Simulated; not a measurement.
This log comes from an electronic-structure code, run on Bi4SeSO4 on the sites of the oxychalcogenide structure (relaxed group C2/m). The cell was relaxed beforehand with r2SCAN+rVV10.

Structure:
```
CELL_PARAMETERS angstrom
6.32471 -1.92608 0.00690
6.32471 1.92608 0.00690
-2.31116 0.00000 7.34782
ATOMIC_POSITIONS crystal
Bi 0.35639 0.35639 0.17394
Bi 0.64653 0.64653 0.32232
S 0.00000 0.00000 0.00000
O 0.75123 0.75123 0.12455
O 0.25121 0.25121 0.37483
Bi 0.35347 0.35347 0.67768
Bi 0.64361 0.64361 0.82606
Se 0.00000 0.00000 0.50000
O 0.74879 0.74879 0.62517
O 0.24877 0.24877 0.87545
```

Output, abridged:
```
scf.n_extra_bands = 12 over 106 filled bands (N_el = 106.0): the run solves 118 bands
Crystal: 10 atoms, lattice volume = 179.082 Å³
Basis set: ecut = 420 eV, 3495 PW (Γ)
Symmetry: 4 space group operations + 4 with time reversal
Magnetic group: BNS 12.59 (UNI 66)
k-points: 78 of 256
preconditioner: auto → Resta (q_TF=auto, 2.500 Å⁻¹)  ε∞=3.8  [insulator: Δε(μ)=1.176 eV  σ=0.020 eV  ℏωp=27.2 eV]
SCF 1 converged in 11 iterations: F = -58392.504680 eV  dr2 = 4.64e-8
SCF converged after 11 iterations
Free energy (F): -58392.504680 eV
Fermi energy:    10.994860 eV
--- Forces (eV/Å), atoms counted from 1 ---
  atom   1  Bi      0.52402      0.00000      0.15349
  atom   2  Bi    -0.51765      0.00000    -0.17420
  atom   3  S       0.00000      0.00000      0.00000
  atom   4  O       0.01097      0.00000      0.00364
  atom   5  O       0.00904      0.00000    -0.00119
  atom   6  Bi      0.51765      0.00000      0.17420
  atom   7  Bi    -0.52402      0.00000    -0.15349
  atom   8  Se      0.00000      0.00000      0.00000
  atom   9  O     -0.00904      0.00000      0.00119
  atom  10  O     -0.01097      0.00000    -0.00364
--- Stress (GPa, compression-positive) ---
        4.883766       0.000000      -0.081612
        0.000000       5.107131       0.000000
       -0.081612       0.000000       5.112022
  P = ⅓ Tr σ = 5.0343 GPa (50.343 kbar)
--- Band table (eV; the first three rows and the last of 78) ---
  k-point 0: bands = […, 9.8517, 9.8517, 9.9141, 9.9141, 10.5861, 10.5861, 10.7241, 10.7241, 11.2028, 11.2028, 12.9955, 12.9955, 13.8270, 13.8270, …]
  k-point 1: bands = […, 9.9029, 9.9029, 9.9986, 9.9986, 10.4001, 10.4001, 10.5782, 10.5782, 11.9676, 11.9676, 13.1195, 13.1195, 13.5507, 13.5507, …]
  k-point 2: bands = […, 10.0241, 10.0241, 10.1191, 10.1191, 10.1477, 10.1477, 10.3661, 10.3661, 12.9148, 12.9148, 12.9953, 12.9953, 13.2899, 13.2899, …]
  k-point 77: bands = […, 10.1791, 10.1791, 10.2725, 10.2725, 10.2773, 10.2773, 10.5418, 10.5418, 12.8318, 12.8318, 12.9029, 12.9029, 13.6090, 13.6090, …]
```

Q: Write the input file that gave this output, leaving the band path aside.

A:
```yaml
crystal:
  # lattice and atoms as above
kpoints:
  mp_grid: { grid: [8, 8, 4] }
hamiltonian:
  xc: pbe
scf:
  occupations: { method: fermi_dirac, width: 0.02 }
  n_extra_bands: 12
magnetization:
  noncollinear: true
  spin_orbit: true
output:
  forces: true
  stress: true
  eigenvalues: true
```
There is no exchange loop, so no exact exchange. Each band holds one electron and the count is doubled, so the run is non-collinear with spin-orbit coupling. A single point prints forces and stress when the output block asks for them. Close relatives of this functional can't be ruled out from these lines alone. Not every key shows in the log; this is the file that was used.

Wall time 15 s on 1 × NVIDIA H100 80GB HBM3 with 2 threads of AMD EPYC 7R13 Processor (Zen 3), on a shared host; peak host memory 1.4 GiB.

Computed, not measured; no magnetism was allowed, and whether the structure is a known phase isn't checked.
